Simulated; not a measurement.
**Exact exchange in EuF₂: computed gaps, pressures and moments at one geometry**

```cif
data_structure
_symmetry_space_group_name_H-M 'P 1'
_symmetry_Int_Tables_number 1
_cell_length_a 4.0984
_cell_length_b 4.0984
_cell_length_c 4.0984
_cell_angle_alpha 60.000
_cell_angle_beta 60.000
_cell_angle_gamma 60.000
_cell_volume 48.68
loop_
_atom_site_label
_atom_site_type_symbol
_atom_site_fract_x
_atom_site_fract_y
_atom_site_fract_z
_atom_site_occupancy
Eu1 Eu 0.00000 0.00000 0.00000 1
F1 F 0.25000 0.25000 0.25000 1
F2 F 0.75000 0.75000 0.75000 1
```

All runs: unnamed code, plane waves and PAW, scalar-relativistic (no spin–orbit coupling), 4×4×4 k-mesh, Gaussian smearing of 0.05 eV. Semilocal reference PBE +U (Eu: 6.0 eV), ferromagnetic start: gap 2.52 eV, pressure 4.2 GPa, largest spin moment 6.77 μB. The hybrids carry no U and start from the reference's converged state.

**Question.** Order these functionals by the gap that they give, smallest first.
A. PBE0-type hybrid with an exact-exchange fraction of 0.15, ferromagnetic start
B. PBE0, ferromagnetic start
C. HSE06-type hybrid with an exact-exchange fraction of 0.15 and a screening parameter of 0.3 Å⁻¹, ferromagnetic start
D. r2SCAN0, ferromagnetic start
E. PBE0-type hybrid with an exact-exchange fraction of 0.2, ferromagnetic start
F. HSE06-type hybrid with a screening parameter of 0.3 Å⁻¹, ferromagnetic start
G. r2SCANh, ferromagnetic start

**Answer.** C (1.16 eV), G (1.34 eV), A (1.77 eV), F (2.16 eV), E (2.48 eV), B (3.19 eV), D (3.37 eV).

**Question.** What are the full results?

**Answer.** 
| functional | gap | pressure (GPa) | largest spin moment in an atom's sphere (μB) | cutoff (eV) | core-seconds |
| --- | --- | --- | --- | --- | --- |
| HSE06-type hybrid with an exact-exchange fraction of 0.15 and a screening parameter of 0.3 Å⁻¹, ferromagnetic start | 1.16 eV | 2.8 | 6.79 | 420 | 49 |
| r2SCANh, ferromagnetic start | 1.34 eV | 0.6 | 6.81 | 500 | 64 |
| PBE0-type hybrid with an exact-exchange fraction of 0.15, ferromagnetic start | 1.77 eV | 2.7 | 6.79 | 420 | 50 |
| HSE06-type hybrid with a screening parameter of 0.3 Å⁻¹, ferromagnetic start | 2.16 eV | 2.4 | 6.81 | 420 | 54 |
| PBE0-type hybrid with an exact-exchange fraction of 0.2, ferromagnetic start | 2.48 eV | 2.5 | 6.80 | 420 | 54 |
| PBE0, ferromagnetic start | 3.19 eV | 2.3 | 6.81 | 420 | 54 |
| r2SCAN0, ferromagnetic start | 3.37 eV | 0.6 | 6.83 | 500 | 71 |

In the PBE0 form the gap grows almost linearly with the exact-exchange fraction, by 1.43 eV for each tenth. On shared hosts the hybrid runs at the reference's cutoff took roughly 18 to 19 times the core time of the semilocal one on the same mesh from its converged state, with some more bands.

Caveats: core times come from shared hosts and scatter; gaps are read on a coarse mesh; not tested for a lower state; only parallel moments were run, and the real order may differ; state of the open shells carried from another run; stress loosely converged.

The gap of EuF₂ follows both the amount and the range of exact exchange. In this ionic difluoride, Eu²⁺ has a half-filled 4f shell, and the lowest excitation is expected to run from 4f to empty 5d states. Exact exchange binds the compact, occupied 4f orbitals more strongly relative to the diffuse 5d states, which probably explains the widening. Screening removes its long-range part and narrows the gap at either fraction, from 3.19 to 2.16 eV at the larger one. The moments barely change, as expected for a 4f⁷ shell that is already localised, so they offer little help in choosing a functional.

The smallest gaps would imply strong absorption across the visible, at odds with the pale colour of EuF₂; too little exact exchange probably leaves the 4f levels too high. PBE+U and the PBE0 form with a fraction of 0.2 nearly agree on the gap, but this does not establish the same band structure, since U acts on the 4f shell alone while exact exchange also shifts the F 2p and 5d bands.

Hardware for the timed runs behind this: 4 threads of Intel Xeon Platinum 8259CL (Skylake/Cascade Lake). The machines were shared with other jobs. The program was a development build.
